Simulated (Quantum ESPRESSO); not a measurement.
TePt, 2 atoms in the cell. Symmetry: P-6m2, No. 187, hexagonal system. Conventional cell: a = 3.955 Å, b = 3.955 Å, c = 3.860 Å, α = 90.00°, β = 90.00°, γ = 120.00°. Around Pt (site symmetry -6m2) lie 6 Te at 2.99 Å. Around Te (site symmetry -6m2) lie 6 Pt at 2.99 Å. Measurements of this composition are mostly on another form, of space group No. 166.

| Item | Value |
| --- | --- |
| Program | Quantum ESPRESSO 7.5 |
| Task | single point |
| Functional | PBE |
| Potentials or basis | SSSP 1.3 efficiency PBE |
| Cutoff | 748 eV |
| Density cutoff | 5987 eV |
| k mesh | 8 × 8 × 7 |
| Occupations | fermi-dirac, width 0.05 eV |
| Spin | no spin polarisation |
| Mixing beta | 0.5 |
| Most SCF iterations | 120 |
| SCF threshold | 4e-10 Ry |

Potentials or basis: SSSP 1.3 efficiency PBE.

Run with:

```console
$ OMP_NUM_THREADS=1 pw.x -in pw.in > pw.out
```

Hardware: 1 thread of Arm Neoverse V2 (shared host).

Estimate the wall time of this run.

Run time: 29 s on 1 thread of Arm Neoverse V2, on a shared host, peak memory 0.25 GiB. Counts: scf iterations 11, k pools 1, bands 18, k points 40, g dense 54979.
